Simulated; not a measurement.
ZnS, CdS, HgS: one prototype (rocksalt), with Zn, Cd, Hg on the same site. Each was relaxed with r2SCAN, and the gaps are read on those cells (d direct, i indirect). Computed values alone, no measurements; non-magnetic cells, some hypothetical.

| compound | a (Å) | gap, PBE (eV) | gap, r2SCAN (eV) |
| --- | --- | --- | --- |
| ZnS | 5.062 | none (overlap 0.30) | 0.13 i (K–Γ (0.50) → X) |
| CdS | 5.454 | 0.26 i (L → X) | 0.75 i (L → X) |
| HgS | 5.515 | none (overlap 1.80) | none (overlap 1.59) |

From ZnS to CdS, a changes by +0.392 Å and the r2SCAN gap by +0.62 eV. From CdS to HgS, a changes by +0.061 Å.

The runs are scalar-relativistic, without spin-orbit coupling.

Where bands overlap the cell is a metal at that level, and these k meshes limit energies, forces and stress.

Where an edge lies off the special points, it is a point of the mesh or the k point where a search put PBE's edge or least direct gap, reused for the other functionals, whose own edges may lie a little apart.

Time and hardware: 13 timed runs behind this (inputs of 2 atoms) needed 1.2 to 15 s of wall time each (median 3.1 s), on 2 threads of Arm Neoverse V1 (where recorded). Some hosts were shared with other jobs. The program was a development build.
